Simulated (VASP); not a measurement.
# HgO in VASP 6.6.1, relaxation

INCAR

```
LREAL = .FALSE.
ISIF = 3
EDIFF = 1E-7
SIGMA = 0.02
PREC = Accurate
EDIFFG = -5E-3
LWAVE = .FALSE.
LCHARG = .FALSE.
NBANDS = 16
LASPH = .TRUE.
IBRION = 2
GGA = PE
NELM = 74
ENCUT = 600
ISMEAR = -1
ISYM = -1
NSW = 40
```

KPOINTS

```
KPOINTS created by Atomic Simulation Environment
0
Gamma
4 4 4
0 0 0
```

POSCAR

```
Hg O
 1.0000000000000000
     0.0000000000000000    1.9799279999999999    1.9799279999999999
     1.9799279999999999    0.0000000000000000    1.9799279999999999
     1.9799279999999999    1.9799279999999999    0.0000000000000000
 Hg  O
   1   1
Cartesian
  0.0000000000000000  0.0000000000000000  0.0000000000000000
  1.9799279999999999  1.9799279999999999  1.9799279999999999
```

The recommended PBE PAW datasets give the neutral cell 18 valence electrons.

Command

```
mpirun -np 1 vasp_std
```

**Question.** How does this run end, and what does it give?

**Answer.** It converged. Results: relaxed cell vector lengths 3.453, 3.453, 3.453 Å; relaxed cell volume 29.10 Å³.

OSZICAR

```
N       E                     dE             d eps       ncg     rms          rms(c)
DAV:   1     0.143645545621E+03    0.14365E+03   -0.11804E+04  2152   0.140E+03
DAV:   2     0.441926374712E+01   -0.13923E+03   -0.12891E+03  2392   0.338E+02
DAV:   3     0.162702976863E+01   -0.27922E+01   -0.27876E+01  2560   0.506E+01
DAV:   4     0.162257082892E+01   -0.44589E-02   -0.44589E-02  2496   0.198E+00
DAV:   5     0.162256373113E+01   -0.70978E-05   -0.70984E-05  2512   0.703E-02    0.558E+01
DAV:   6     0.396351540607E+01    0.23410E+01   -0.39694E+00  2752   0.314E+01    0.427E+01
DAV:   7     0.401032165612E+01    0.46806E-01   -0.77955E-01  2048   0.948E+00    0.165E+01
DAV:   8     0.402058734575E+01    0.10266E-01   -0.17345E-02  2584   0.191E+00    0.750E-01
DAV:   9     0.402255201147E+01    0.19647E-02   -0.50434E-03  2400   0.148E+00    0.257E-01
DAV:  10     0.402260658656E+01    0.54575E-04   -0.22940E-04  2320   0.150E-01    0.165E-01
...
DAV:   6    -0.524299977952E+01    0.42804E-07   -0.22646E-08  1024   0.141E-03
  24 F= -.52429998E+01 E0= -.52420366E+01  d E =-.474146E-04
       N       E                     dE             d eps       ncg     rms          rms(c)
DAV:   1    -0.524316425099E+01   -0.16443E-03   -0.26975E-03  2352   0.613E-01    0.856E-02
DAV:   2    -0.524303811155E+01    0.12614E-03   -0.25389E-04  2576   0.180E-01    0.264E-02
DAV:   3    -0.524302399623E+01    0.14115E-04   -0.27134E-05  2216   0.874E-02    0.340E-02
DAV:   4    -0.524302213714E+01    0.18591E-05   -0.29813E-06  2528   0.145E-02    0.214E-02
DAV:   5    -0.524302084199E+01    0.12951E-05   -0.29290E-07  2048   0.718E-03    0.161E-03
DAV:   6    -0.524302075866E+01    0.83336E-07   -0.62750E-08  1600   0.230E-03
  25 F= -.52430208E+01 E0= -.52420575E+01  d E =-.683937E-04
```

Standard output (part)

```
POSCAR found type information on POSCAR HgO
 POSCAR found :  2 types and       2 ions
 LDA part: xc-table for (Slater+PW92), standard interpolation
 POSCAR, INCAR and KPOINTS ok, starting setup
 WAVECAR not read
 entering main loop
 curvature:   0.00 expect dE= 0.000E+00 dE for cont linesearch  0.000E+00
 search vector abs. value=  0.106E+03
 bond charge predicted
 trial-energy change:   14.314803  1 .order   20.501652 -105.651122  146.654426
 bond charge predicted
 curvature:  -0.21 expect dE=-0.130E+01 dE for cont linesearch -0.130E+01
 ZBRENT: interpolating
 opt :   0.3662  next Energy=    -4.284751 (dE=-0.831E+01)
 bond charge predicted
 curvature:  -0.18 expect dE=-0.449E+00 dE for cont linesearch -0.449E+00
 ZBRENT: interpolating
 opt :   0.2365  next Energy=    -5.677361 (dE=-0.970E+01)
 bond charge predicted
 curvature:  -0.48 expect dE=-0.422E-01 dE for cont linesearch -0.422E-01
 ZBRENT: interpolating
 opt :   0.2571  next Energy=    -5.254285 (dE=-0.928E+01)
 bond charge predicted
 curvature:  -0.36 expect dE=-0.179E-02 dE for cont linesearch -0.179E-02
 ZBRENT: interpolating
 opt :   0.2520  next Energy=    -5.243248 (dE=-0.927E+01)
 bond charge predicted
 curvature:  -0.29 expect dE=-0.854E-04 dE for cont linesearch -0.854E-04
 ZBRENT: accuracy reached
 trial: gam=-0.00167 g(F)=  0.312E-17 g(S)=  0.295E-03 ort = 0.177E+00 (trialstep = 0.850E+00)
 search vector abs. value=  0.942E-09
 bond charge predicted
 ZBRENT: can't locate minimum, use default step
...
```

| ionic step | ΔE (meV/atom) | volume (Å³) | largest force (eV/Å) | pressure (GPa) | electronic steps |
| --- | --- | --- | --- | --- | --- |
| 1 | 0.0 | 15.52 | 0.000 | 394.37 | 16 |
| 2 | 7157.4 | 110.16 | 0.000 | -77.14 | 20 |
| 3 | -3582.4 | 44.41 | 0.000 | -33.50 | 16 |
| 4 | -4259.2 | 37.14 | 0.000 | -25.10 | 15 |
| 5 | -4622.8 | 28.05 | 0.000 | 6.29 | 10 |
| 6 | -4632.2 | 29.38 | 0.000 | -1.43 | 10 |
| 7 | -4632.8 | 29.05 | 0.000 | 0.35 | 9 |
| 19 | -4632.8 | 29.05 | 0.000 | 0.35 | 2 |
| 20 | -4632.8 | 29.05 | 0.000 | 0.34 | 3 |
| 21 | -4632.8 | 29.05 | 0.000 | 0.34 | 3 |
| 22 | -4632.8 | 29.05 | 0.000 | 0.31 | 4 |
| 23 | -4632.8 | 29.06 | 0.000 | 0.27 | 6 |
| 24 | -4632.8 | 29.07 | 0.000 | 0.20 | 6 |
| 25 | -4632.8 | 29.10 | 0.000 | 0.05 | 6 |

These settings aren't sound, so the numbers aren't properties of the crystal. The volume moved far on the plane waves of the start cell, so a restart from CONTCAR is due.

On sound settings the PBE relaxation ends at 30.04 Å³.

Run time: the VASP run behind this (2 atoms in its input) needed 2.2 min of wall time on one MPI rank of Intel Xeon Platinum 8488C. The host was shared, so the time is rough.
